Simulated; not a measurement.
## Equation of state of antimony, A7 rhombohedral

The calculation used an electronic-structure code, DFT, RPBE, plane waves (420 eV) with PAW, scalar-relativistic. The PAW files were generated under PBE, with cores re-solved for the functional.

The cell is scaled uniformly from the relaxed one, with fractional coordinates and shape fixed. Energies are extrapolated to zero smearing, pressures are those at the given smearing. Because the bonds are stretched with the cell, B₀ of this curve lies above the true bulk modulus of such a structure. Magnetic state: spin not included.

```
V (Å³/atom)  E − E₀ (meV/atom)  P (GPa)
     29.374               84.7     7.57
     30.709               34.9     4.48
     32.044                8.2     2.01
     33.380                0.0     0.02
     34.715                6.7    -1.56
     36.050               25.2    -2.83
     37.385               53.2    -3.85
```

**Question.** Fit a third-order Birch-Murnaghan equation.

**Answer.** V₀ = 33.40 Å³/atom, B₀ = 44 GPa, B₀′ = 4.5.

Cost: 7 timed runs behind this (RPBE equation of state; inputs of 2 atoms) took 3.6 to 5.7 s of wall time each (median 4.4 s), on 4 threads (processor not recorded). The program was a development build.
